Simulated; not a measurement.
**Band table of GdRh**

```yaml
crystal:
  lattice:
    - [3.46335, 0.00000, 0.00000]
    - [0.00000, 3.46335, 0.00000]
    - [0.00000, 0.00000, 3.46335]
  atoms:
    - { symbol: Gd, position: [0.00000, 0.00000, 0.00000] }
    - { symbol: Rh, position: [0.50000, 0.50000, 0.50000] }
```

The cell comes from a relaxation on PAW files under the same functional, begun from a database entry that needn't be the ground state.

Computed with an electronic-structure code; functional PBE, scalar-relativistic. Settings: a Γ-centred 12×12×12 k mesh, Fermi–Dirac smearing of 0.05 eV, spin-polarised from start moments Gd1 7 μB. Methods: LAPW: all electrons, basis error target 0.5 meV/atom.

The open f shell is treated without a Hubbard term, so these are results of the method, and the state needn't be the lowest. Spin–orbit coupling is left out, which matters for the heavy atoms.

Path points, in fractions of the reciprocal vectors: Γ (0.000, 0.000, 0.000), X (0.000, 0.500, 0.000), M (0.500, 0.500, 0.000), R (0.500, 0.500, 0.500). The distance column jumps between branches of the path. Levels in eV from the Fermi level, spin up; bands 19 to 39, counted from the lowest band of the run. The gap is zero, the pressure -0.01 GPa.

```
# k(1/Å) point b19 b20 b21 b22 b23 b24 b25 b26 b27 b28 b29 b30 b31 b32 b33 b34 b35 b36 b37 b38 b39
0.000 Γ -21.88 -21.88 -21.88 -5.82 -4.14 -4.14 -4.14 -4.11 -4.11 -4.11 -4.07 -3.78 -3.78 -1.60 -1.60 -1.60 1.99 1.99 5.92 5.92 5.92
0.130 - -21.92 -21.88 -21.88 -5.72 -4.18 -4.14 -4.14 -4.12 -4.11 -4.11 -4.07 -3.71 -3.70 -1.60 -1.60 -1.58 1.91 2.02 5.46 5.46 5.88
0.259 - -22.00 -21.88 -21.88 -5.43 -4.24 -4.14 -4.14 -4.14 -4.11 -4.11 -4.09 -3.53 -3.50 -1.60 -1.60 -1.51 1.68 2.10 4.63 4.63 5.75
0.389 - -22.13 -21.87 -21.87 -4.97 -4.29 -4.16 -4.15 -4.15 -4.11 -4.10 -4.10 -3.29 -3.22 -1.59 -1.59 -1.41 1.34 2.11 3.82 3.82 5.58
0.518 - -22.26 -21.86 -21.86 -4.40 -4.33 -4.17 -4.17 -4.17 -4.14 -4.08 -4.08 -3.01 -2.91 -1.58 -1.58 -1.30 0.94 1.89 3.12 3.12 5.38
0.648 - -22.38 -21.86 -21.86 -4.36 -4.22 -4.18 -4.18 -4.16 -4.07 -4.07 -3.71 -2.72 -2.65 -1.56 -1.56 -1.20 0.53 1.37 2.58 2.58 5.20
0.778 - -22.46 -21.85 -21.85 -4.38 -4.22 -4.19 -4.19 -4.17 -4.06 -4.06 -3.10 -2.52 -2.48 -1.54 -1.54 -1.12 0.21 0.81 2.24 2.24 5.08
0.907 X -22.48 -21.85 -21.85 -4.38 -4.23 -4.19 -4.19 -4.18 -4.05 -4.05 -2.73 -2.58 -2.38 -1.53 -1.53 -1.10 0.08 0.55 2.12 2.12 5.03
1.037 - -22.48 -21.88 -21.85 -4.37 -4.22 -4.20 -4.19 -4.17 -4.06 -4.05 -2.74 -2.62 -2.37 -1.59 -1.46 -1.21 0.26 0.46 2.25 2.30 5.05
1.166 - -22.46 -21.95 -21.84 -4.35 -4.22 -4.21 -4.17 -4.17 -4.07 -4.05 -2.88 -2.79 -2.24 -1.73 -1.48 -1.13 0.27 0.70 2.52 2.75 5.09
1.296 - -22.44 -22.06 -21.82 -4.32 -4.22 -4.21 -4.16 -4.15 -4.09 -4.05 -3.14 -3.03 -1.94 -1.94 -1.81 -0.55 0.12 1.29 2.72 3.36 5.14
1.425 - -22.42 -22.17 -21.81 -4.28 -4.22 -4.20 -4.14 -4.12 -4.10 -4.05 -3.43 -3.28 -2.16 -2.11 -1.52 0.03 0.20 1.92 2.75 4.02 5.19
1.555 - -22.39 -22.28 -21.80 -4.24 -4.21 -4.19 -4.13 -4.11 -4.08 -4.05 -3.70 -3.48 -2.36 -2.35 -1.07 0.02 1.01 2.45 2.57 4.64 5.23
1.685 - -22.38 -22.35 -21.79 -4.20 -4.20 -4.16 -4.12 -4.11 -4.06 -4.05 -3.91 -3.62 -2.50 -2.50 -0.72 0.09 1.74 2.29 2.70 5.09 5.26
1.814 M -22.37 -22.37 -21.79 -4.20 -4.20 -4.11 -4.11 -4.11 -4.05 -4.04 -4.03 -3.67 -2.55 -2.55 -0.59 0.16 2.14 2.14 2.65 5.27 5.27
1.997 - -22.36 -22.35 -21.79 -4.22 -4.19 -4.18 -4.12 -4.12 -4.06 -4.05 -3.85 -3.57 -2.50 -2.40 -0.82 -0.05 1.68 2.20 2.72 4.92 5.28
2.181 - -22.31 -22.28 -21.81 -4.27 -4.20 -4.18 -4.14 -4.13 -4.08 -4.07 -3.65 -3.29 -2.36 -2.02 -1.36 -0.68 1.25 2.27 2.41 4.17 5.31
2.364 - -22.23 -22.19 -21.83 -4.29 -4.19 -4.17 -4.16 -4.14 -4.11 -4.08 -3.75 -3.02 -2.16 -2.04 -1.56 -1.36 1.30 2.02 2.24 3.52 5.39
2.547 - -22.12 -22.08 -21.85 -4.36 -4.25 -4.17 -4.17 -4.15 -4.15 -4.12 -4.09 -3.07 -2.70 -1.95 -1.61 -1.29 1.58 2.15 2.29 3.42 5.52
2.730 - -22.01 -21.98 -21.87 -5.07 -4.25 -4.17 -4.14 -4.14 -4.13 -4.13 -4.09 -3.35 -3.25 -1.77 -1.62 -1.34 1.71 2.06 3.54 4.04 5.69
2.914 - -21.92 -21.91 -21.88 -5.62 -4.19 -4.16 -4.14 -4.12 -4.12 -4.11 -4.08 -3.64 -3.63 -1.64 -1.60 -1.51 1.89 2.00 5.05 5.13 5.85
3.097 Γ -21.88 -21.88 -21.88 -5.82 -4.14 -4.14 -4.14 -4.11 -4.11 -4.11 -4.07 -3.78 -3.78 -1.60 -1.60 -1.60 1.99 1.99 5.92 5.92 5.92
3.321 - -21.92 -21.91 -21.91 -5.53 -4.18 -4.18 -4.14 -4.13 -4.12 -4.12 -4.08 -3.57 -3.57 -1.65 -1.65 -1.46 1.94 1.94 4.53 5.39 5.39
3.546 - -22.00 -21.97 -21.97 -4.73 -4.22 -4.22 -4.16 -4.13 -4.12 -4.12 -4.10 -3.11 -3.11 -1.79 -1.79 -1.30 1.93 1.93 2.99 4.39 4.39
3.770 - -22.10 -22.07 -22.07 -4.22 -4.21 -4.21 -4.13 -4.13 -4.13 -4.11 -3.61 -2.55 -2.55 -2.02 -2.02 -1.74 2.05 2.05 2.95 3.49 3.49
3.995 - -22.18 -22.17 -22.17 -4.21 -4.17 -4.17 -4.15 -4.14 -4.14 -4.09 -2.60 -2.38 -2.24 -2.24 -2.04 -2.04 1.63 1.63 3.65 3.65 4.22
4.219 - -22.25 -22.25 -22.25 -4.17 -4.16 -4.14 -4.14 -4.12 -4.12 -4.08 -2.77 -2.31 -2.31 -1.68 -1.68 -1.62 0.73 0.73 4.78 4.78 5.92
4.444 - -22.31 -22.31 -22.31 -4.18 -4.14 -4.14 -4.14 -4.08 -4.08 -4.07 -2.50 -2.23 -2.23 -1.41 -1.41 -1.20 -0.11 -0.11 5.66 6.15 6.15
4.668 R -22.33 -22.33 -22.33 -4.19 -4.14 -4.14 -4.14 -4.07 -4.07 -4.07 -2.16 -2.16 -2.16 -1.22 -1.22 -1.22 -0.55 -0.55 5.00 6.99 6.99
4.851 - -22.34 -22.31 -22.31 -4.18 -4.14 -4.14 -4.14 -4.08 -4.07 -4.07 -2.37 -2.31 -2.17 -1.52 -1.35 -0.94 -0.41 -0.15 5.46 6.18 6.61
5.035 - -22.35 -22.25 -22.24 -4.17 -4.15 -4.15 -4.14 -4.11 -4.09 -4.07 -2.66 -2.62 -2.18 -1.91 -1.53 -0.49 -0.20 0.48 4.83 5.74 6.64
5.218 - -22.37 -22.15 -22.14 -4.18 -4.17 -4.17 -4.15 -4.14 -4.09 -4.07 -2.85 -2.82 -2.19 -2.16 -1.68 -0.26 -0.03 1.10 3.49 5.06 6.66
5.401 - -22.41 -22.04 -22.03 -4.24 -4.20 -4.20 -4.15 -4.15 -4.09 -4.07 -2.88 -2.84 -2.33 -2.08 -1.74 -0.46 0.11 1.59 2.27 4.91 5.33
5.584 - -22.44 -21.94 -21.94 -4.31 -4.21 -4.21 -4.17 -4.16 -4.08 -4.06 -2.79 -2.76 -2.38 -1.91 -1.63 -0.92 0.24 1.21 1.92 3.94 5.02
5.768 - -22.47 -21.87 -21.87 -4.36 -4.22 -4.20 -4.18 -4.17 -4.06 -4.06 -2.74 -2.64 -2.39 -1.68 -1.35 -1.30 0.41 0.42 2.08 2.71 5.05
5.951 X -22.48 -21.85 -21.85 -4.38 -4.23 -4.19 -4.19 -4.18 -4.05 -4.05 -2.73 -2.58 -2.38 -1.53 -1.53 -1.10 0.08 0.55 2.12 2.12 5.03
7.234 R -22.33 -22.33 -22.33 -4.19 -4.14 -4.14 -4.14 -4.07 -4.07 -4.07 -2.16 -2.16 -2.16 -1.22 -1.22 -1.22 -0.55 -0.55 5.00 6.99 6.99
7.363 - -22.34 -22.34 -22.31 -4.18 -4.14 -4.14 -4.14 -4.07 -4.07 -4.06 -2.23 -2.23 -2.23 -1.58 -1.05 -1.05 -0.55 -0.31 5.23 6.39 6.98
7.493 - -22.34 -22.34 -22.24 -4.18 -4.15 -4.15 -4.13 -4.08 -4.08 -4.06 -2.41 -2.35 -2.35 -2.19 -0.64 -0.64 -0.56 -0.04 5.33 5.89 6.95
7.623 - -22.35 -22.35 -22.13 -4.17 -4.16 -4.16 -4.11 -4.09 -4.09 -4.06 -2.78 -2.70 -2.44 -2.44 -0.57 -0.08 -0.08 0.11 4.36 6.87 6.91
7.752 - -22.36 -22.36 -22.01 -4.17 -4.17 -4.16 -4.10 -4.10 -4.10 -4.06 -3.29 -3.03 -2.50 -2.50 -0.57 0.16 0.57 0.57 3.59 6.86 7.08
7.882 - -22.36 -22.36 -21.89 -4.19 -4.19 -4.14 -4.11 -4.11 -4.07 -4.05 -3.68 -3.35 -2.54 -2.54 -0.58 0.17 1.26 1.26 3.06 6.26 6.26
8.011 - -22.37 -22.37 -21.81 -4.19 -4.19 -4.13 -4.11 -4.11 -4.05 -4.05 -3.93 -3.58 -2.55 -2.55 -0.59 0.16 1.86 1.86 2.75 5.57 5.57
8.141 M -22.37 -22.37 -21.79 -4.20 -4.20 -4.11 -4.11 -4.11 -4.05 -4.04 -4.03 -3.67 -2.55 -2.55 -0.59 0.16 2.14 2.14 2.65 5.27 5.27
```

Run time: the run behind this (2 atoms in its input) needed 4.4 min (wall time) on one thread of Arm Neoverse N1, with a peak memory of 0.85 GiB. Launch command: `dft run input.yaml --threads 1 --pin off --max-ram 3072MiB --backend cpu --events-out ev --progress --plain --runs-dir out`. The host was shared, and the program was a development build.
